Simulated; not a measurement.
# Ag(111) / 1 layer Ti(0001) / Ag(111): resistance against film thickness

How does the resistance across the layers grow with the film in Ag(111) / 1 layer Ti(0001) / Ag(111)?

Method: plane-wave DFT, PBE, PAW files; ballistic transport by layer matching (Landauer), zero bias.

## 1. Starting point

The cell holds 9 atoms: 8 Ag and 1 Ti. Its edges and angles: a = 2.889 Å, b = 2.889 Å, c = 21.316 Å, α = 90.0°, β = 90.0°, γ = 120.0°. It derives from Ag and Ti. Regions: lead, 8 atoms (8 Ag); films, 1 atom (1 Ti). The structure is stacked along c, and the current runs across the ab planes.

## 2. With 1 layer

The film is laid into the lead at the lead's in-plane lattice, and the cell closes on the lead's own image. The mesh across the current, 28×28, is finer than the density's, because channels open and close sharply across the zone. Energies from -1 to 1 eV in steps of 0.036 eV cover the slope of the Fermi function at 300 K, so the program can form a conductance.

input.yaml

```yaml
crystal:
  lattice:
    - [2.8893797293, 0.0, 0.0]
    - [-1.4446898646, 2.5022762467, 0.0]
    - [0.0, 0.0, 21.3156947304]
  atoms:
    - { symbol: Ag, position: [0.0, 0.0, 0.0553387703] }
    - { symbol: Ag, position: [0.3333333333, 0.6666666667, 0.166016311] }
    - { symbol: Ag, position: [0.6666666667, 0.3333333333, 0.2766938516] }
    - { symbol: Ag, position: [0.0, 0.0, 0.3873713923] }
    - { symbol: Ti, position: [0.3333333333, 0.6666666667, 0.5] }
    - { symbol: Ag, position: [0.6666666667, 0.3333333333, 0.6126286077] }
    - { symbol: Ag, position: [0.0, 0.0, 0.7233061484] }
    - { symbol: Ag, position: [0.3333333333, 0.6666666667, 0.833983689] }
    - { symbol: Ag, position: [0.6666666667, 0.3333333333, 0.9446612297] }
kpoints:
  mp_grid: { grid: [15, 15, 2] }
hamiltonian:
  xc: pbe
scf:
  occupations: { method: fermi_dirac, width: 0.1 }
output:
  transmission: { leads: [[0, 1]], kmesh: [28, 28], e_range: [-1.0, 1.0], de: 0.036 }
  write_potential: true
  write_density: true
  volumetric_format: npy
  elf: true
```

Command:

```
> dft run input.yaml --threads 4 --pin off --max-ram 8192MiB --backend cpu --events-out ev --progress --plain --runs-dir out
```

Numbers of over 12 decimals in the logs are rounded to 6 here.

The log of the run:

```text
Engine: dft, aarch64-unknown-linux-gnu
Pseudopotentials: kind: paw
Pseudopotential: Ag, paw, valence charge 19, recommended cutoff 420 eV (normal), Ag.paw
Pseudopotential: Ti, paw, valence charge 12, recommended cutoff 420 eV (normal), Ti.paw
Functional definition: PBE
  parameter kappa = 0.804
  parameter beta = 0.066725
  exchange = pbe_x(kappa = kappa, mu = beta*pi^2/3)
  correlation = pbe_c(beta = beta)
Crystal: 9 atoms, lattice volume = 154.113 Å³
Basis set: ecut = 420 eV, 3011 PW (Γ)
Bands: 99, of which v1, the nominal top of the filled ones, is band 82 counted from 1 (81 counted from 0)
Symmetry: 12 space group operations
Space group: P-3m1 (ITA 164), of the structure as read, at distance tolerance 5.4e-5 Å
k-points: 54 of 450
Non-local potential: Ag, projectors of the file, l = 0: 3, l = 1: 2, l = 2: 2, l = 3: 1
Non-local potential: Ti, projectors of the file, l = 0: 3, l = 1: 2, l = 2: 3, l = 3: 1
PAW form: soft (Blöchl's): semilocal exchange-correlation on the pseudo side does not see the compensation charge
PAW one-centre angular grid: Ag, 590 points (default); XC on 64 Gauss nodes
PAW one-centre angular grid: Ti, 590 points (default); XC on 64 Gauss nodes
Initial density: superposition of atomic densities (neutral atoms: chi_scale 0, normalization atom), corrected by the library's trained network
Initial wavefunctions: pseudopotential atomic-orbital guess
Functional: x = pbe(κ = 0.804, μ = 0.219515), c = pbe(β = 0.066725)
SCF iter   1: F=—  HF=-63223.870817 eV  |F-HF|=—  |Δ(HF+E_count)|=         —  Δρ=4.18e-3  dr2=3.42e-1  ethr=1.77e-3  ⟨swp⟩=4.6  Hψ=15516  notcnv=0  defer=195
preconditioner: auto → Kerker (q_TF=auto, 2.757 Å⁻¹)  [metal: Δε(μ)=0.012 eV  Ē_g=9.355 eV  σ=0.100 eV  W_gap=0.03  n_scr=60 (ndim 8)  ℏωp=28.7 eV  f_vac=0.000  D(μ)=4.15/eV (n_scr^D=14)]
SCF iter   2: F=—  HF=-63223.868973 eV  |F-HF|=—  |Δ(HF+E_count)|=   1.84e-3  Δρ=2.33e-3  dr2=1.52e-1  ethr=2.09e-4  ⟨swp⟩=1.1  Hψ=6177  notcnv=0  defer=209
SCF iter   3: F=—  HF=-63223.865746 eV  |F-HF|=—  |Δ(HF+E_count)|=   3.23e-3  Δρ=4.68e-4  dr2=6.69e-3  ethr=9.28e-5  ⟨swp⟩=1.0  Hψ=5048  notcnv=0  defer=209
SCF iter   4: F=—  HF=-63223.865435 eV  |F-HF|=—  |Δ(HF+E_count)|=   3.11e-4  Δρ=2.61e-4  dr2=6.65e-4  ethr=4.08e-6  ⟨swp⟩=1.0  Hψ=5048  notcnv=0  defer=209
SCF iter   5: F=—  HF=-63223.865350 eV  |F-HF|=—  |Δ(HF+E_count)|=   8.49e-5  Δρ=7.34e-5  dr2=7.20e-5  ethr=4.06e-7  ⟨swp⟩=1.9  Hψ=5207  notcnv=0  defer=209
SCF iter   6: F=—  HF=-63223.865317 eV  |F-HF|=—  |Δ(HF+E_count)|=   3.35e-5  Δρ=2.68e-5  dr2=3.14e-6  ethr=4.39e-8  ⟨swp⟩=1.7  Hψ=5211  notcnv=0  defer=209
SCF iter   7: F=—  HF=-63223.865316 eV  |F-HF|=—  |Δ(HF+E_count)|=   2.34e-7  Δρ=7.94e-6  dr2=7.94e-7  ethr=1.92e-9  ⟨swp⟩=1.9  Hψ=5721  notcnv=0  defer=209
SCF iter   8: F=—  HF=-63223.865316 eV  |F-HF|=—  |Δ(HF+E_count)|=   5.07e-8  Δρ=2.95e-6  dr2=1.09e-7  ethr=4.84e-10  ⟨swp⟩=1.1  Hψ=5051  notcnv=0  defer=209
SCF iter   9: F=-63223.865316 eV  HF=-63223.865316 eV  |F-HF|=2.46e-8  |Δ(HF+E_count)|=   7.68e-9  Δρ=1.48e-6  dr2=2.60e-8  ethr=6.10e-11  ⟨swp⟩=7.6  Hψ=13058  notcnv=0
SCF 1 converged in 9 iterations: F = -63223.865316 eV  dr2 = 2.60e-8
  greatest PAW one-centre occupation: 1.000 electrons in one spin orbital (limit 2), on the Ag atom at site 5 (counted from 0), in its partial waves of l = 0
transmission: 216 of 2160 steps passed
transmission: 432 of 2160 steps passed
[...]
transmission: 2160 of 2160 steps passed
SCF converged after 9 iterations
Free energy (F): -63223.865316 eV
Harris-Foulkes:  -63223.865316 eV  (|F-HF|=2.46e-8)
Internal energy: -63223.724858 eV  (E = F + TS)
E sigma→0 (E₀):  -63223.795087 eV
Entropy (-TS):   -0.140458 eV (-15.606 meV/atom)
Fermi energy:    16.967753 eV
--- Per-component energies (eV) ---
  E_band       = -2065.152732
  E_kinetic    = 4491.816957
  E_local      = -20618.587290  (includes V_loc(G=0)·N_el)
  E_nonlocal   = 646.055408
  E_hartree    = 9439.285541
  E_xc         = -1578.334217
  E_vxc        = -2003.826344  (∫ρ·V_xc dr)
  E_paw        = -32261.317371  (= ΣΔE_a)
  E_vpaw       = -3459.181949  (= ΣTr[D̂ρ^β])
  E_aug_tail   = 0.002727  (compensation charges beyond the density's cutoff)
  E_ewald      = -23342.646613
  E_smearing   = -0.140458  (= −TS)
  E_closure    = 0.000000  (closes the sum)
  Σ components = -63223.865316   (vs F -63223.865316, Δ=0.00e0)
--- Band table (eV; the first three rows and the last of 54) ---
  k-point 0: bands = [... 78 lower, 13.5847, 13.7254, 13.7254, 13.8764, 13.8764, 15.5258, 15.9452, 16.5702, ... 13 higher]
  k-point 1: bands = [... 78 lower, 13.7320, 13.7320, 13.8744, 13.8744, 14.5302, 14.7589, 16.3325, 16.5210, ... 13 higher]
  k-point 2: bands = [... 78 lower, 13.6006, 13.7352, 13.8813, 14.0441, 14.1520, 15.7845, 16.1688, 16.8150, ... 13 higher]
  k-point 53: bands = [... 78 lower, 17.2154, 17.2154, 18.4327, 20.1118, 20.1129, 20.1129, 20.3172, 20.3172, ... 13 higher]
--- Transmission ---
  basis      : 61 plane waves across, 27 finite elements along
  points     : 80, standing for a mesh of 28 x 28
  filling    : by the input's occupations and mesh, since the crystals that have channels conduct as metals do. If one of these is a semiconductor, that mesh has misplaced its level
  energies   : 56 from -1.000000 to 0.980000 eV about the Fermi level, 0.036000 eV apart; the leads are filled to 0.000000 eV, and channels, transmission and decay are at 0.008000 eV
  crystal 0  : Ag1, at the sites [0, 1], period 2.3592 Å, over 18.87 Å; its Hamiltonian steps by up to 8.1 meV
    offset         : up to 0.0000 Å between an atom of the period and one for which it stands
    filled         : 32.0 meV over the level at which it is neutral
    channels       : 7.844388e-1 a spin
    conductance    : 8.4368e14 S/m² at 300 K; may be off by some 0.0 % by where its bands' edges are placed, 3.6 % from the k-mesh, 0.0 % from the distance to neutral
    slowest decay  : 0.0426 /Å at (0.0714, 0.0000)
  junction   : crystal 0 to crystal 0, 0.70 to 19.65 Å
    transmission   : 3.864792e-1 a spin
    conductance    : 4.1939e14 S/m² at 300 K (4.4646e14 on every other point, 4.1899e14 on every other energy)
    error estimate : 0.1 % from the energy spacing and 0.0 % from band edges of the leads and from resonances (wavevectors taken as independent; lower de), 5.9 % from the k-mesh, 2.1 % from the steps of its leads' Hamiltonians or their offsets (lay more layers), 3.1 % from the distance to neutral
    resistance     : 1.1992e-3 Ω µm² beyond half of each lead's own
```

The job ended after 68 s (4 threads of Arm Neoverse V2, shared host; peak memory 0.91 GiB).

In the SCF lines HF is the Harris–Foulkes energy and dr2 the Hartree energy of the density residual, in eV; the loop may stop once dr2 is under the threshold and the program's other checks hold. Hψ counts applications of the Hamiltonian.

This step gave:

- free energy: -63223.8653 eV
- energy at zero smearing: -63223.7951 eV
- Fermi energy: 16.97 eV
- cell area: 7.230 Å²
- step of the lead's potential: 8.1 meV
- ballistic conductance of the lead: 8.44e14 S/m²
- estimated errors of the lead's conductance: 0, 3.6, 0 % (band edges, k-mesh, distance from neutral)
- lead conductance per cell: 0.7873 G₀
- conductance of the junction: 4.19e14 S/m²
- junction conductance per cell: 0.3913 G₀
- estimated errors of the junction's conductance: 0.1, 0, 5.9, 2.1, 3.1 % (energy step, band edges, k-mesh, leads' steps, distance from neutral)
- area resistance that the stack adds (contact term taken off, spin by spin): 1.199 fΩ m²

Per spin. The transmission, zone mean by energy, zero at the Fermi level:

| energy (eV) | transmission, zone mean |
| --- | --- |
| -1.000 | 0.503 |
| -0.964 | 0.512 |
| -0.892 | 0.526 |
| -0.856 | 0.532 |
| -0.784 | 0.546 |
| -0.748 | 0.550 |
| -0.676 | 0.554 |
| -0.640 | 0.553 |
| -0.568 | 0.573 |
| -0.532 | 0.590 |
| -0.460 | 0.613 |
| -0.424 | 0.614 |
| -0.352 | 0.590 |
| -0.316 | 0.568 |
| -0.244 | 0.522 |
| -0.208 | 0.498 |
| -0.136 | 0.452 |
| -0.100 | 0.431 |
| -0.028 | 0.401 |
| 0.008 | 0.386 |
| 0.080 | 0.372 |
| 0.116 | 0.369 |
| 0.188 | 0.367 |
| 0.224 | 0.373 |
| 0.296 | 0.390 |
| 0.332 | 0.392 |
| 0.404 | 0.419 |
| 0.440 | 0.446 |
| 0.512 | 0.455 |
| 0.548 | 0.466 |
| 0.620 | 0.467 |
| 0.656 | 0.467 |
| 0.728 | 0.470 |
| 0.764 | 0.473 |
| 0.836 | 0.479 |
| 0.872 | 0.483 |
| 0.944 | 0.507 |
| 0.980 | 0.510 |

Per spin. Open channels, zone mean, lead against energy, zero at the Fermi level:

energy (eV), open channels, zone mean, lead and a bar from the least value:
```
   -1.000      0.690 
   -0.892      0.690 
   -0.820      0.698 #
   -0.712      0.698 #
   -0.640      0.698 #
   -0.532      0.782 ###############
   -0.424      0.800 ##################
   -0.352      0.792 #################
   -0.244      0.792 #################
   -0.136      0.792 #################
   -0.064      0.792 #################
    0.008      0.784 ################
    0.044      0.784 ################
    0.116      0.830 ########################
    0.224      0.846 ##########################
    0.332      0.846 ##########################
    0.404      0.838 #########################
    0.512      0.838 #########################
    0.620      0.838 #########################
    0.692      0.838 #########################
    0.800      0.823 ######################
    0.872      0.846 ##########################
    0.980      0.869 ##############################
```

Transmission over k1 and k2. At 0.0080 eV from the Fermi level.

Ten even steps from '0' (0.000) to '9' (0.998), each cell a mean:
```
8999851221479998800000000006
9998742264236899940000000000
8887542278523467885000000000
4554432249942234455300000000
1122222236874222222110000000
1234433334554333334531000000
3137886433222233468962130000
8522689642100012369962257100
9863236642000000135642248933
9985323432000000013432247998
6997522332100000001332235899
8899642234210000000234223689
9459742246531000000245532369
8003852268853110001246875236
4000141279974322222335799622
1000000146533333444433335642
1000000012222223477632222221
3000000003443322259942223344
8000000000687654226962235678
9000000000069987532562247899
9400000000009999863232158999
6877630003679868997411148998
```
Columns: k1 (b1) from -0.5 to 0.464; rows upwards: k2 (b2) from -0.5 to 0.464.

Open channels over k1 and k2. At 0.0080 eV from the Fermi level.

Values, 12 rows by 16 columns, each cell a mean:
```
1.00 1.00 1.00 1.00 1.00 1.00 1.00 1.00 1.00 0.76 0.04 0.00 0.00 0.00 0.00 0.24
1.00 1.00 1.00 1.00 1.00 1.00 1.00 1.00 1.00 1.00 0.73 0.12 0.00 0.00 0.00 0.00
1.00 1.00 1.00 1.00 1.00 1.00 1.00 1.00 1.00 1.00 1.00 0.92 0.24 0.00 0.00 0.00
1.00 1.00 1.00 1.00 1.00 1.00 1.00 1.00 1.00 1.00 1.00 1.00 1.00 0.51 0.04 0.00
1.00 1.00 1.00 1.00 1.00 1.00 0.96 0.71 0.84 1.00 1.00 1.00 1.00 1.00 0.73 0.29
1.00 1.00 1.00 1.00 1.00 1.00 0.86 0.00 0.06 0.63 1.00 1.00 1.00 1.00 1.00 1.00
0.94 0.90 1.00 1.00 1.00 1.00 1.00 0.76 0.14 0.39 1.00 1.00 1.00 1.00 1.00 1.00
0.57 0.08 0.63 1.00 1.00 1.00 1.00 1.00 1.00 1.00 1.00 1.00 1.00 1.00 1.00 1.00
0.57 0.00 0.02 0.39 1.00 1.00 1.00 1.00 1.00 1.00 1.00 1.00 1.00 1.00 1.00 1.00
0.57 0.00 0.00 0.00 0.18 0.84 1.00 1.00 1.00 1.00 1.00 1.00 1.00 1.00 1.00 1.00
0.57 0.00 0.00 0.00 0.00 0.08 0.63 1.00 1.00 1.00 1.00 1.00 1.00 1.00 1.00 1.00
0.94 0.49 0.43 0.43 0.43 0.43 0.51 1.00 1.00 1.00 1.00 1.00 1.00 1.00 1.00 1.00
```
Columns: k1 (b1) from -0.5 to 0.464; rows upwards: k2 (b2) from -0.5 to 0.464.

ELF in the ca plane at fractional y = 0.667, with atoms of Ag and Ti within 0.2 Å of it. It is the smooth field of the valence electrons, not physical close to the nuclei.

Values, 5 rows by 16 columns, each cell a mean:
```
0.25 0.17 0.17 0.18 0.33 0.20 0.27 0.28 0.29 0.22 0.28 0.31 0.22 0.23 0.31 0.17
0.21 0.20 0.27 0.17 0.26 0.18 0.22 0.24 0.20 0.24 0.21 0.25 0.20 0.20 0.24 0.18
0.18 0.38 0.60 0.21 0.18 0.17 0.17 0.22 0.28 0.50 0.21 0.21 0.17 0.17 0.18 0.26
0.19 0.42 0.68 0.22 0.19 0.17 0.17 0.22 0.32 0.39 0.23 0.22 0.17 0.17 0.19 0.28
0.19 0.25 0.37 0.18 0.21 0.17 0.19 0.23 0.19 0.38 0.18 0.22 0.18 0.18 0.20 0.20
```
Columns run along c (16.0 Å, from fractional 0.07 to 0.82 of the cell), rows up along a (2.9 Å). Atoms in or near the plane, at fractional coordinates: Ag at (0.17, 0.33), Ti at (0.50, 0.33).

Valence density in the ca plane at fractional y = 0.667, with atoms of Ag and Ti within 0.2 Å of it. It is the smooth field of the valence electrons, not physical close to the nuclei.

Ten steps, logarithmic in the rise over the least value, from '0' (0 e/Å³) to '9' (17 e/Å³), each cell a mean:
```
32100111001344211244310001100123432112442100
42100111001344211244310001100123432113442100
21012343101232100123210023210012321012332101
11025776310111000011100256641011110001111014
00137998510000000000000378862000000000000026
00137998510000000000000378862000000000000026
10125786310111000011100257641001110000111014
21012443101222100122210023310012321011221112
```
Columns run along c (16.0 Å, from fractional 0.07 to 0.82 of the cell), rows up along a (2.9 Å). Atoms in or near the plane, at fractional coordinates: Ag at (0.17, 0.33), Ti at (0.50, 0.33).

Electrostatic potential energy in the ca plane at fractional y = 0.667, with atoms of Ag and Ti within 0.2 Å of it. With pseudopotentials it is smooth inside the atoms' cores, unlike the true potential.

Ten even steps from '0' (-20 eV) to '9' (20 eV), each cell a mean:
```
58999989998645799755689998899986468987557999
58999999998645799754689998899986468987557999
78998657899767899876899875579987679998778998
99984113699989999998998631147999899999889985
99962000489999999999998400016899999999999983
99961000489999999999998400016899999999999973
99974102699999999999998620037999999999999985
78997556899877899877899865578997789998778998
```
Columns run along c (16.0 Å, from fractional 0.07 to 0.82 of the cell; values clipped at the 3rd and 97th percentile), rows up along a (2.9 Å). Atoms in or near the plane, at fractional coordinates: Ag at (0.17, 0.33), Ti at (0.50, 0.33).

The lead's potential steps by 8.1 meV from period to period, small in itself. The program estimates the junction's conductance to 5.9 % from the k-mesh, 3.1 % from the leads' distance from neutral and 2.1 % from their steps.

By hand: 1/G − 1/G_lead = 1/0.4194 − 1/0.8437 = 1.20 fΩ m² with G in 10¹⁵ S/m².

## 3. With 3 layers, k-mesh 15×15×1, film layers 3

The stack now holds 3 film layers; the k-mesh follows the cell, and the energies span -0.27 to 0.27 eV.

System of this step: Ag(111) / 3 layers Ti(0001) / Ag(111). The cell holds 11 atoms: 8 Ag and 3 Ti. Cell: a = 2.889 Å, b = 2.889 Å, c = 26.200 Å, α = 90.0°, β = 90.0°, γ = 120.0°. It derives from Ag and Ti. Regions: lead, 8 atoms (8 Ag); films, 3 atoms (3 Ti). The structure is stacked along c, and the current runs across the ab planes.

input.yaml

```yaml
crystal:
  lattice:
    - [2.8893797293, 0.0, 0.0]
    - [-1.4446898646, 2.5022762467, 0.0]
    - [0.0, 0.0, 26.2003854719]
  atoms:
    - { symbol: Ag, position: [0.0, 0.0, 0.0450216405] }
    - { symbol: Ag, position: [0.3333333333, 0.6666666667, 0.1350649214] }
    - { symbol: Ag, position: [0.6666666667, 0.3333333333, 0.2251082024] }
    - { symbol: Ag, position: [0.0, 0.0, 0.3151514833] }
    - { symbol: Ti, position: [0.3333333333, 0.6666666667, 0.4067820825] }
    - { symbol: Ti, position: [0.6666666667, 0.3333333333, 0.5] }
    - { symbol: Ti, position: [0.3333333333, 0.6666666667, 0.5932179175] }
    - { symbol: Ag, position: [0.6666666667, 0.3333333333, 0.6848485167] }
    - { symbol: Ag, position: [0.0, 0.0, 0.7748917976] }
    - { symbol: Ag, position: [0.3333333333, 0.6666666667, 0.8649350786] }
    - { symbol: Ag, position: [0.6666666667, 0.3333333333, 0.9549783595] }
kpoints:
  mp_grid: { grid: [15, 15, 1] }
hamiltonian:
  xc: pbe
scf:
  occupations: { method: fermi_dirac, width: 0.1 }
output:
  transmission:
    leads: [[0, 1]]
    kmesh: [28, 28]
    e_range: [-0.27, 0.27]
    de: 0.036
  write_potential: true
  write_density: true
  volumetric_format: npy
```

The log of the run:

```text
[...]
Crystal: 11 atoms, lattice volume = 189.429 Å³
Basis set: ecut = 420 eV, 3687 PW (Γ)
Bands: 113, of which v1, the nominal top of the filled ones, is band 94 counted from 1 (93 counted from 0)
Symmetry: 6 space group operations
[...]
k-points: 27 of 225 (time reversal used)
[...]
--- Transmission ---
  basis      : 61 plane waves across, 33 finite elements along
  points     : 80, standing for a mesh of 28 x 28
[...]
filled         : 31.2 meV over the level at which it is neutral
    channels       : 7.844388e-1 a spin
[...]
slowest decay  : 0.0454 /Å at (0.0714, 0.0000)
  junction   : crystal 0 to crystal 0, 0.70 to 24.54 Å
    transmission   : 2.004470e-1 a spin
[...]
resistance     : 3.2610e-3 Ω µm² beyond half of each lead's own
[key lines of the parts left out:]
SCF converged after 10 iterations
Free energy (F): -68223.228971 eV
Fermi energy:    16.239582 eV
```

The job ended after 46 s (4 threads; peak memory 0.94 GiB; 2.9 min of CPU time).

This step gave:

```yaml
free_energy: -68223.2290 eV
energy_at_zero_smearing: -68223.1167 eV
fermi_energy: 16.24 eV
step_of_the_lead_s_potential: 9.5 meV
lead_conductance_per_cell: 0.7872 G₀
conductance_of_the_junction: 2.25e14 S/m²
junction_conductance_per_cell: 0.2099 G₀
estimated_errors_of_the_junction_s_conductance: 0, 0, 7.8, 5.6, 3.9 % (energy step, band edges, k-mesh, leads' steps, distance from neutral)
area_resistance_that_the_stack_adds_contact_term_taken_off_spin_by_spin: 3.261 fΩ m²
```

Per spin. Table of transmission, zone mean by energy, zero at the Fermi level:

| energy (eV) | transmission, zone mean |
| --- | --- |
| -0.270 | 0.418 |
| -0.234 | 0.366 |
| -0.198 | 0.340 |
| -0.162 | 0.300 |
| -0.126 | 0.251 |
| -0.090 | 0.231 |
| -0.054 | 0.225 |
| -0.018 | 0.210 |
| 0.018 | 0.200 |
| 0.054 | 0.197 |
| 0.090 | 0.203 |
| 0.126 | 0.229 |
| 0.162 | 0.266 |
| 0.198 | 0.274 |
| 0.234 | 0.284 |
| 0.270 | 0.313 |

The conductance of the junction is 2.2e14 S/m², 46 % under the 4.2e14 S/m² of the last finished run.

(Continued in part 2 of 2.)

[Logs are printed without paths, hosts, clocks, repeated set-up lines and the standing remarks that a program may print on its own settings, such as how far it seeks lower states.]

[Hosts, paths, dates, database ids (printed as entryN), source tags and the programs' standing remarks are cut or masked in the printed files.]
